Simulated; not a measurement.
All numbers below come from an electronic-structure code, DFT PBE, scalar-relativistic, plane waves, PAW. All cells share a 420 eV cutoff and Γ-centred k meshes spaced at most about 0.3 Å⁻¹ (about 0.25 or finer for metals, 2π included). No spin polarisation.

All energies are static (0 K, no zero-point motion).

Question: Which of these relaxed structures of In2GaN3 is the lowest in energy?
A.

```
CELL_PARAMETERS angstrom
-1.62700 1.62700 6.84437
1.62700 -1.62700 6.84437
1.62700 1.62700 -6.84437
ATOMIC_POSITIONS crystal
In 0.83782 0.83782 0.00000
In 0.16218 0.16218 0.00000
Ga 0.50000 0.50000 0.00000
N 0.00000 0.00000 0.00000
N 0.34182 0.34182 0.00000
N 0.65818 0.65818 0.00000
```

B.

```
CELL_PARAMETERS angstrom
3.45920 0.00000 0.00000
-1.72960 2.99575 0.00000
0.00000 0.00000 16.93362
ATOMIC_POSITIONS crystal
In 0.66667 0.33333 0.50481
In 0.66667 0.33333 0.82963
In 0.33333 0.66667 0.00481
In 0.33333 0.66667 0.32963
Ga 0.66667 0.33333 0.16876
Ga 0.33333 0.66667 0.66876
N 0.66667 0.33333 0.28393
N 0.66667 0.33333 0.63479
N 0.66667 0.33333 0.95808
N 0.33333 0.66667 0.13479
N 0.33333 0.66667 0.45808
N 0.33333 0.66667 0.78393
```

C.

```
CELL_PARAMETERS angstrom
3.22760 0.00000 0.00000
-1.61380 2.79519 0.00000
0.00000 0.00000 7.93231
ATOMIC_POSITIONS crystal
In 0.33333 0.66667 0.17406
In 0.66667 0.33333 0.82594
Ga 0.00000 0.00000 0.50000
N 0.33333 0.66667 0.64815
N 0.66667 0.33333 0.35185
N 0.00000 0.00000 0.00000
```

Answer: B. The next of these, C, lies 290 meV/atom higher. Forms: B P6_3mc; C P-3m1; A I4/mmm. Counting N atoms around Ga and In (those within 1.25 times the shortest such distance or 1.15 times the sum of covalent radii): B has In 4, Ga 4; C has In 6, Ga 6; A has In 6, Ga 6. All come from invented guesses. The lowest form computed isn't among them: it has In and Ga ordered on zinc blende sites, space group I-4m2 (No. 119), 14.5 Å³/atom and lies 15 meV/atom below the best shown.

The k mesh leaves some 4 meV/atom of noise in the energy of each metallic cell. Cells relaxed within their symmetry can be saddle points. Some types were kept out of the candidates beforehand, so the set may lack a known form.
